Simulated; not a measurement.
## Field gradients at the nuclei in TaNO under strain

The cell is a structure deposited in the COD, relaxed with PBE at fixed cell and then changed (z compressed by 3 %, ions relaxed).

```
Ta N O
1.0
     4.99000    0.00000    0.00000
     0.00000    5.05000    0.00000
    -0.88509    0.00000    4.97040
Ta N O
4 4 4
Direct
  0.29331 0.04487 0.21455
  0.70669 0.54487 0.28545
  0.70669 0.95513 0.78545
  0.29331 0.45513 0.71455
  0.44140 0.75617 0.48369
  0.55860 0.25617 0.01631
  0.55860 0.24383 0.51631
  0.44140 0.74383 0.98369
  0.06525 0.33624 0.33500
  0.93475 0.83624 0.16500
  0.93475 0.66376 0.66500
  0.06525 0.16376 0.83500
```

Sites (sets of like atoms) are named by element and the number of their first atom in this list.

The numbers come from a DFT calculation (PBE, plane waves and PAW, scalar-relativistic, 420 eV cutoff, Γ-centred 6×6×6 k-points, Fermi–Dirac smearing 0.02 eV).

Conventions: |V_zz| ≥ |V_yy| ≥ |V_xx|, η = (V_xx − V_yy)/V_zz, C_Q = eQV_zz/h.

181Ta: I = 7/2, Q = 3170 mb; N-14: I = 1, Q = 20.44 mb; ¹⁷O: I = 5/2, Q = -25.58 mb. Quadrupole moments are those of Pyykkö's year-2017 table.

| site | atoms (order as listed) | first shell | V_xx, V_yy, V_zz (10²¹ V/m²) | η | C_Q (MHz) |
| --- | --- | --- | --- | --- | --- |
| Ta | 1, 2, 3, 4 | 3 O at 2.02–2.14 Å, 4 N at 2.04–2.13 Å | -0.87, -15.19, 16.05 | 0.89 | 1231 |
| N | 5, 6, 7, 8 | 4 Ta at 2.04–2.13 Å | -0.065, -1.08, 1.14 | 0.89 | 0.564 |
| O | 9, 10, 11, 12 | 3 Ta at 2.02–2.14 Å | 0.15, 2.72, -2.87 | 0.90 | 1.77 |

Without spin–orbit coupling the gradients at and beside Ta can be off by some per cent, at some sites by more. With these PAW files V_zz is typically within 2 to 3 % of all-electron values, but misses above 10 % occur on Ta. At this changed cell the PBE pressure is 11 GPa.

The relaxation (6 steps) took 54 s of wall time (3.3 min of CPU time) and 0.95 GiB at its peak, on 4 threads of Intel Xeon Platinum 8259CL CPU @ 2.50GHz (Skylake/Cascade Lake) (x86_64; 16 cores open to the job, memory cap 8.0 GiB, no GPU), a shared host with a load of 0.7 a core.
